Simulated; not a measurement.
# Energy ranking of GaTe3O2 structures

The calculation used DFT PBE, scalar-relativistic, plane waves, PAW. Settings: cutoff 420 eV, Γ-centred meshes spaced at most about 0.3 Å⁻¹, and about 0.25 Å⁻¹ or finer for metals (2π included), Gaussian smearing. No spin polarisation.

Energies over the elements count from the elements' standard structures at the same level (O₂ as a molecule), with no fitted energy shifts.

These are static total energies at zero pressure. Larger cells and other orderings weren't all tried, so the list isn't exhaustive. No dispersion correction is applied, so the spacing and binding between layers, chains or molecules are poorly described (R-3m, P-4m2), and this can change margins and order among such cells. Spin–orbit coupling, which can matter for Te, is left out. In R-3m, P4mm, P-4m2, P4/mmm, P6/mmm an odd number of electrons in the primitive cell allows no gap without spin; a larger cell or a magnetic state could open one. The reference form of Te is held partly by dispersion forces, which this level lacks.

Invented guesses were relaxed alike, and ends that match in structure were merged. ΔE counts from the first row. Coordination counts O or Te atoms around Ga (for each partner element, those within 1.25 times its shortest distance or 1.15 times the sum of covalent radii, where it is the nearest in units of that sum or under 1.3; the shortest distance is added where it exceeds 1.18 times the sum of covalent radii). The ends were matched against large subsets of the Crystallography Open Database and the Materials Project, so a missing match doesn't prove that a structure is unreported.

```csv
#,reached from,type and space group,atoms,Å³/atom,coordination,ΔE (meV/atom),gap on mesh (eV),in databases
1,random cell,R-3m (No. 166),6,19.0,Ga 6,0,0.00,no match
2,random cell,P4mm (No. 99),6,25.5,Ga 4,364,0.00,no match
3,Ti2CuSb3 type (P-4m2),P-4m2 (No. 115),6,24.7,Ga 4,414,0.00,no match
4,MgSc3Ru2 type (P4/mmm),P4/mmm (No. 123),6,22.1,Ga 2 from 2.6 Å,494,0.00,no match
5,random cell,P6/mmm (No. 191),6,21.7,Ga 12 from 3.9 Å,669,0.00,no match
```

The lowest: Space group R-3m (No. 166), trigonal, a = 3.208 Å, c = 38.329 Å. Ga has 6 O at 2.09 Å; Te on a site of symmetry 3m has 1 O at 2.38 Å, 6 Te at 3.21 Å and 3 Te at 3.56 Å; Te on a site of symmetry -3m has 6 Te at 3.21 Å and 6 Te at 3.56 Å; around O lie 3 Ga at 2.09 Å, 1 Te at 2.38 Å and 3 O at 2.68 Å. Its energy over the elements is −0.52 eV/atom. A negative formation energy is needed for stability but isn't enough: competing phases decide. An observed structure of this formula, if there is one, may be missing.

```cif
data_structure
_symmetry_space_group_name_H-M 'P 1'
_symmetry_Int_Tables_number 1
_cell_length_a 12.9100
_cell_length_b 12.9100
_cell_length_c 12.9100
_cell_angle_alpha 14.276
_cell_angle_beta 14.276
_cell_angle_gamma 14.276
_cell_volume 113.90
loop_
_atom_site_label
_atom_site_type_symbol
_atom_site_fract_x
_atom_site_fract_y
_atom_site_fract_z
_atom_site_occupancy
Ga1 Ga 0.50000 0.50000 0.50000 1
Te1 Te 0.74598 0.74598 0.74598 1
Te2 Te 0.25402 0.25402 0.25402 1
Te3 Te 0.00000 0.00000 0.00000 1
O1 O 0.19189 0.19189 0.19189 1
O2 O 0.80811 0.80811 0.80811 1
```

The second: Space group P4mm (No. 99), tetragonal, a = 5.992 Å, c = 4.261 Å. Around Ga lie 4 Te at 3.00 Å; Te on a site of symmetry 2mm has 1 O at 1.93 Å, 1 O at 2.33 Å, 2 Ga at 3.00 Å and 2 Te at 3.06 Å; around Te on a site of symmetry 4mm lie 4 Te at 3.06 Å and 4 O at 3.44 Å; O is surrounded by 1 Te at 1.93 Å, 1 Te at 2.33 Å and 2 Te at 3.44 Å. Counting O or Te atoms around Ga, the first has Ga 6 and the second has Ga 4. Cells relaxed within their symmetry can be saddle points.

Space group P4mm (No. 99). a = 5.992 Å, b = 5.992 Å, c = 4.261 Å, α = 90.00°, β = 90.00°, γ = 90.00°
```json
{"atom": "Ga", "site": "1a", "symmetry": "4mm", "x": "0.0000", "y": "0.0000", "z": "0.6406"}
{"atom": "Te", "site": "2c", "symmetry": "2mm.", "x": "0.5000", "y": "0.0000", "z": "0.6293"}
{"atom": "Te", "site": "1b", "symmetry": "4mm", "x": "0.5000", "y": "0.5000", "z": "0.4795"}
{"atom": "O", "site": "2c", "symmetry": "2mm.", "x": "0.5000", "y": "0.0000", "z": "0.0825"}
```

Some candidate types were left out of the draw beforehand, so a known form may be missing.
